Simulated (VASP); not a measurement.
## A VASP 6.6.1 single-point calculation on AlP

INCAR

```
SIGMA = 0.1
NELM = 120
LCHARG = .FALSE.
AMIX = 0.2
ISMEAR = -1
LREAL = .FALSE.
GGA = PE
IBRION = -1
ISIF = 2
PREC = Accurate
ENCUT = 520
EDIFF = 1E-7
LWAVE = .FALSE.
LASPH = .TRUE.
NBANDS = 11
NSW = 0
```

KPOINTS

```
KPOINTS created by Atomic Simulation Environment
0
Gamma
8 8 8
0 0 0
```

POSCAR

```
Al P
 1.0000000000000000
     0.0242094445000000    2.7396351161000001    2.7396351161000001
     2.7396351161000001    0.0242094445000000    2.7396351161000001
     2.7396351161000001    2.7396351161000001    0.0242094445000000
 Al  P
   1   1
Cartesian
  0.0035792408960204  0.0035792408960204  0.0035792408960204
  1.3722906782789797  1.3722906782789797  1.3722906782789799
```

The recommended PBE PAW datasets give the neutral cell 8 valence electrons.

Command

```
mpirun -np 1 vasp_std
```

Problem. How does this run end, and what does it give?

Solution. It converged. Results: gap between bands v and c on the k mesh 1.53 eV; least direct gap on the k mesh 3.27 eV; pressure 2.4 GPa. Band v is the last that the valence electrons fill when counted band by band, and c is the next.

OSZICAR

```
N       E                     dE             d eps       ncg     rms          rms(c)
DAV:   1     0.123775749455E+02    0.12378E+02   -0.30731E+03  1430   0.555E+02
DAV:   2    -0.979513949781E+01   -0.22173E+02   -0.21116E+02  1806   0.930E+01
DAV:   3    -0.107106182966E+02   -0.91548E+00   -0.91409E+00  1850   0.180E+01
DAV:   4    -0.107182294723E+02   -0.76112E-02   -0.76103E-02  1671   0.197E+00
DAV:   5    -0.107183777432E+02   -0.14827E-03   -0.14827E-03  1858   0.266E-01    0.453E+00
DAV:   6    -0.105266355316E+02    0.19174E+00   -0.15382E-01  1640   0.146E+00    0.367E+00
DAV:   7    -0.103676120842E+02    0.15902E+00   -0.79473E-01  1631   0.338E+00    0.172E+00
DAV:   8    -0.103658810786E+02    0.17310E-02   -0.37927E-02  1598   0.982E-01    0.241E-01
DAV:   9    -0.103661909140E+02   -0.30984E-03   -0.12212E-03  1788   0.211E-01    0.148E-01
DAV:  10    -0.103662489077E+02   -0.57994E-04   -0.34667E-04  1613   0.750E-02    0.114E-01
DAV:  11    -0.103663852556E+02   -0.13635E-03   -0.30766E-04  1616   0.882E-02    0.343E-02
DAV:  12    -0.103663875328E+02   -0.22772E-05   -0.14193E-05  1761   0.192E-02    0.370E-02
DAV:  13    -0.103663887374E+02   -0.12047E-05   -0.81973E-06  1631   0.130E-02    0.478E-03
DAV:  14    -0.103663890109E+02   -0.27348E-06   -0.51104E-07  1789   0.402E-03    0.179E-03
DAV:  15    -0.103663890530E+02   -0.42148E-07   -0.46110E-08  1381   0.122E-03
   1 F= -.10366389E+02 E0= -.10366380E+02  d E =-.179318E-04
```

On sound settings PBE gives a gap of 1.53 eV on its mesh and a pressure of 2.4 GPa for the intended cell.

The VASP run behind this (2 atoms in its input) took 38 s of wall time on one MPI rank of Intel Xeon Platinum 8488C. The host was shared, so the time is rough.
